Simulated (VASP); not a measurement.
# YN in VASP: one cell, several levels of theory, part 2 of 2

VASP 6.6.1, plane waves, PAW.

**3. Single point with r2SCAN**

File INCAR:

```
ENCUT = 520.000000
SIGMA = 0.010000
EDIFF = 1.00e-07
ALGO = Normal
METAGGA = R2SCAN
PREC = Accurate
IBRION = -1
ISIF = 2
ISMEAR = 0
NBANDS = 15
NELM = 120
NSW = 0
LASPH = .TRUE.
LCHARG = .TRUE.
LELF = .TRUE.
LWAVE = .FALSE.
LREAL = .FALSE.
```

File KPOINTS:

```
KPOINTS created by Atomic Simulation Environment
0
Gamma
10 10 10
0 0 0
```

File KPOINTS_OPT:

```
special points
7
Reciprocal
0.0000000000 0.0000000000 0.0000000000 1
0.5000000000 0.0000000000 0.5000000000 1
0.6250000000 0.2500000000 0.6250000000 1
0.3750000000 0.3750000000 0.7500000000 1
0.5000000000 0.5000000000 0.5000000000 1
0.5000000000 0.2500000000 0.7500000000 1
0.0000000000 0.5000000000 0.5000000000 1
```

File POSCAR:

```
Y  N
 1.0000000000000000
     0.0000000000000000    2.5214895869000000    2.5214895869000000
     2.5214895869000000    0.0000000000000000    2.5214895869000000
     2.5214895869000000    2.5214895869000000    0.0000000000000000
 Y   N
   1   1
Cartesian
  0.0000000000000000  0.0000000000000000  0.0000000000000000
  2.5214895869000000  2.5214895869000000  2.5214895869000000
```

The run is started by

```sh
$ mpirun -np 1 vasp_std
```

Printed to the terminal (iteration lines stand in OSZICAR):

```text
POSCAR found type information on POSCAR Y N
 POSCAR found :  2 types and       2 ions
 -----------------------------------------------------------------------------
|                                                                             |
|                                                                             |
|     You enforced a specific xc type in the INCAR file but a different       |
|     I HOPE YOU KNOW WHAT YOU ARE DOING!                                     |
|                                                                             |
 -----------------------------------------------------------------------------

 LDA part: xc-table for (None), standard interpolation
 POSCAR, INCAR and KPOINTS ok, starting setup
 FFT: planning ... GRIDC
 FFT: planning ... GRID_SOFT
 FFT: planning ... GRID
 WAVECAR not read
 entering main loop
 Start KPOINTS_OPT (optional k-point list driver)
k-point batch [1-7\7]
```

OSZICAR:

```text
N       E                     dE             d eps       ncg     rms          rms(c)
DAV:   1     0.336085575067E+02    0.33609E+02   -0.85171E+03  1410   0.109E+03
DAV:   2    -0.385124822715E+02   -0.72121E+02   -0.65251E+02  1968   0.229E+02
DAV:   3    -0.414935080661E+02   -0.29810E+01   -0.29566E+01  1845   0.402E+01
DAV:   4    -0.415394291153E+02   -0.45921E-01   -0.45915E-01  1592   0.496E+00
DAV:   5    -0.415400722511E+02   -0.64314E-03   -0.64312E-03  1788   0.482E-01    0.267E+01
DAV:   6    -0.331337627061E+02    0.84063E+01   -0.64122E+00  1655   0.216E+01    0.278E+01
DAV:   7    -0.333123138542E+02   -0.17855E+00   -0.39011E-01  1697   0.557E+00    0.189E+01
DAV:   8    -0.333326707078E+02   -0.20357E-01   -0.17652E-01  1841   0.381E+00    0.268E+00
DAV:   9    -0.333291747248E+02    0.34960E-02   -0.18459E-02  1725   0.112E+00    0.872E-01
DAV:  10    -0.333294991369E+02   -0.32441E-03   -0.11988E-03  1592   0.385E-01    0.116E-01
DAV:  11    -0.333295015625E+02   -0.24256E-05   -0.15352E-04  1690   0.126E-01    0.819E-02
DAV:  12    -0.333295158943E+02   -0.14332E-04   -0.44441E-05  1690   0.722E-02    0.213E-02
DAV:  13    -0.333295159591E+02   -0.64826E-07   -0.58179E-06  1711   0.210E-02    0.618E-03
DAV:  14    -0.333295159208E+02    0.38350E-07   -0.29801E-07  1816   0.365E-03
   1 F= -.33329516E+02 E0= -.33329516E+02  d E =-.691358-134
       N       E                     dE             ncg
DAV:   1     0.237760780539E+03   -0.43856E+04      210
DAV:   2    -0.212326131775E+03   -0.45009E+03      287
DAV:   3    -0.229869940730E+03   -0.17544E+02      266
DAV:   4    -0.230230634308E+03   -0.36069E+00      246
DAV:   5    -0.230233727172E+03   -0.30929E-02      259
DAV:   6    -0.230233769129E+03   -0.41957E-04      259
DAV:   7    -0.230233769854E+03   -0.72458E-06      259
DAV:   8    -0.230233769868E+03   -0.13741E-07      190
```

From OUTCAR:

```text
k-points           NKPTS =     47   k-points in BZ     NKDIM =     47   number of bands    NBANDS=     15

   NELECT =      16.0000    total number of electrons

   dimension x,y,z NGX =    28 NGY =   28 NGZ =   28
   dimension x,y,z NGXF=    56 NGYF=   56 NGZF=   56

  energy-cutoff  :      520.00
  volume of cell :       32.06
      direct lattice vectors                 reciprocal lattice vectors
     0.000000000  2.521489587  2.521489587    -0.198295485  0.198295485  0.198295485
     2.521489587  0.000000000  2.521489587     0.198295485 -0.198295485  0.198295485
     2.521489587  2.521489587  0.000000000     0.198295485  0.198295485 -0.198295485

 k-points in reciprocal lattice and weights: KPOINTS created by Atomic Simulation Env
   0.00000000  0.00000000  0.00000000       0.001
   0.10000000  0.00000000  0.00000000       0.008
   0.20000000  0.00000000  0.00000000       0.008
   0.30000000  0.00000000  0.00000000       0.008
   0.40000000  0.00000000  0.00000000       0.008
   0.50000000  0.00000000  0.00000000       0.004
   0.10000000  0.10000000  0.00000000       0.006
   0.20000000  0.10000000  0.00000000       0.024
[... 39 more k-points ...]

 E-fermi :   3.6554

 k-point     1 :       0.0000    0.0000    0.0000
  band No.  band energies     occupation
      1     -39.1162      2.00000
      2     -18.1616      2.00000
      3     -18.1616      2.00000
      4     -18.1616      2.00000
      5      -9.9419      2.00000
      6       3.4827      2.00000
      7       3.4828      2.00000
      8       3.4828      2.00000
      9       6.9027      0.00000
     10       6.9027      0.00000
     11       6.9027      0.00000
     12       7.5002      0.00000
     13       8.6997      0.00000
     14       8.6997      0.00000
     15      14.7858      0.00000

 k-point     2 :       0.1000    0.0000    0.0000
  band No.  band energies     occupation
      1     -39.1086      2.00000
      2     -18.2481      2.00000
      3     -18.1674      2.00000
      4     -18.1674      2.00000
      5      -9.8082      2.00000
      6       2.8972      2.00000
      7       3.1842      2.00000
      8       3.1842      2.00000
      9       6.9671      0.00000
     10       7.1264      0.00000
     11       7.1265      0.00000
     12       8.0786      0.00000
     13       9.1526      0.00000
     14       9.1526      0.00000
     15      15.3594      0.00000

 k-point     3 :       0.2000    0.0000    0.0000
  band No.  band energies     occupation
      1     -39.0887      2.00000
      2     -18.4650      2.00000
      3     -18.1828      2.00000
      4     -18.1828      2.00000
      5      -9.4618      2.00000
      6       1.7670      2.00000
      7       2.5636      2.00000
      8       2.5636      2.00000
      9       7.1696      0.00000
     10       7.7232      0.00000
     11       7.7232      0.00000
     12       9.2884      0.00000
     13      10.2515      0.00000
     14      10.2515      0.00000
     15      16.6654      0.00000

 k-point     4 :       0.3000    0.0000    0.0000
  band No.  band energies     occupation
      1     -39.0640      2.00000
      2     -18.7163      2.00000
      3     -18.2016      2.00000
      4     -18.2016      2.00000
      5      -9.0358      2.00000
      6       0.6974      2.00000
      7       1.9721      2.00000
      8       1.9721      2.00000
      9       7.6811      0.00000
     10       8.5695      0.00000
     11       8.5695      0.00000
     12      10.3742      0.00000
     13      11.5667      0.00000
     14      11.5667      0.00000
     15      17.1984      0.00000

 k-point     5 :       0.4000    0.0000    0.0000
  band No.  band energies     occupation
      1     -39.0439      2.00000
      2     -18.9081      2.00000
      3     -18.2167      2.00000
      4     -18.2167      2.00000
      5      -8.6872      2.00000
      6      -0.0476      2.00000
      7       1.5749      2.00000
      8       1.5749      2.00000
      9       8.5261      0.00000
     10       9.4246      0.00000
     11       9.4246      0.00000
     12      10.6383      0.00000
     13      12.7387      0.00000
     14      12.7387      0.00000
     15      16.8381      0.00000

 k-point     6 :       0.5000    0.0000    0.0000
  band No.  band energies     occupation
      1     -39.0362      2.00000
      2     -18.9790      2.00000
      3     -18.2224      2.00000
      4     -18.2224      2.00000
      5      -8.5517      2.00000
      6      -0.3156      2.00000
      7       1.4366      2.00000
      8       1.4366      2.00000
      9       9.2483      0.00000
     10       9.8201      0.00000
     11       9.8201      0.00000
     12      10.2155      0.00000
     13      13.2915      0.00000
     14      13.2915      0.00000
     15      16.8286      0.00000

 k-point     7 :       0.1000    0.1000    0.0000
  band No.  band energies     occupation
      1     -39.1061      2.00000
      2     -18.2453      2.00000
      3     -18.1842      2.00000
      4     -18.1842      2.00000
      5      -9.7746      2.00000
      6       2.5002      2.00000
      7       3.3067      2.00000
      8       3.3067      2.00000
      9       6.5120      0.00000
     10       7.4526      0.00000
     11       7.4526      0.00000
     12       7.9402      0.00000
     13       8.8216      0.00000
     14       9.8522      0.00000
     15      15.5449      0.00000

 k-point     8 :       0.2000    0.1000    0.0000
  band No.  band energies     occupation
      1     -39.0904      2.00000
      2     -18.4035      2.00000
      3     -18.2084      2.00000
      4     -18.1947      2.00000
      5      -9.5296      2.00000
      6       1.7134      2.00000
      7       2.8253      2.00000
      8       2.9499      2.00000
      9       6.4286      0.00000
     10       7.9536      0.00000
     11       8.0743      0.00000
     12       8.6749      0.00000
     13       9.3802      0.00000
     14      11.0312      0.00000
     15      16.6323      0.00000

[... the tables of k-points 9 to 47 left out ...]

  Total       -2.5079479     -2.5079479     -2.5079479     -0.0000000     -0.0000000     -0.0000000
  in kB     -125.3220706   -125.3220706   -125.3220706     -0.0000000     -0.0000000     -0.0000000
  external PRESSURE =    -125.3220706 kB  Pullay stress =       0.0000000 kB

 POSITION                                       TOTAL-FORCE (eV/Angst)
 -----------------------------------------------------------------------------------
      0.00000      0.00000      0.00000        -0.000000     -0.000000     -0.000000
      2.52149      2.52149      2.52149         0.000000      0.000000      0.000000
 -----------------------------------------------------------------------------------
    total drift:                                0.000000      0.000000      0.000000

  FREE ENERGIE OF THE ION-ELECTRON SYSTEM (eV)
  ---------------------------------------------------
  free  energy   TOTEN  =       -33.3295159208 eV

  energy  without entropy=      -33.3295159208  energy(sigma->0) =      -33.32951592
```

Hardware: 1 MPI rank of Intel Xeon Platinum 8488C, shared host.

The levels at the points of KPOINTS_OPT are read from vasprun.xml.

Levels at the named points, in eV from the top of band v (v: the last filled band by count, c: the next):

| point | v−1 | v | c | c+1 |
| --- | --- | --- | --- | --- |
| Γ | 0.00 | 0.00 | 3.42 | 3.42 |
| X | -0.47 | -0.47 | 0.73 | 6.75 |
| U | -1.69 | -1.26 | 2.77 | 6.30 |
| K | -1.69 | -1.26 | 2.77 | 6.30 |
| L | -2.05 | -2.05 | 5.77 | 6.34 |
| W | -1.58 | -1.58 | 4.22 | 4.22 |

Gap with r2SCAN: 0.73 eV, valence top at Γ, conduction bottom at X. Least direct gap: 1.19 eV. The pressure is -12.53 GPa; the forces vanish within 0.01 eV/Å.

**4. Results**

What follows sums up all 2 parts.

| level | gap (eV) | pressure (GPa) | unnamed code: gap (eV) | unnamed code: pressure (GPa) |
| --- | --- | --- | --- | --- |
| PBE | 0.33 | -11.16 | 0.33 | -11.05 |
| r2SCAN | 0.73 | -12.53 | 0.71 | -12.51 |

**Reading.** The gap spans 0.33 eV (PBE) to 0.73 eV (r2SCAN). The pressure is highest with PBE (-11.2 GPa) and lowest with r2SCAN (-12.5 GPa), which orders the cells that they would relax to. The two programs agree on the gap within 0.03 eV, far less than the spread between functionals. Datasets and cutoffs are each program's own.

Wall times with 2 atoms in the input: PBE single point, 29 s; r2SCAN single point, 82 s. They ran on one MPI rank of Intel Xeon Platinum 8488C. Each time covers all that its run computed. The machines were shared with other jobs, which can slow a run.
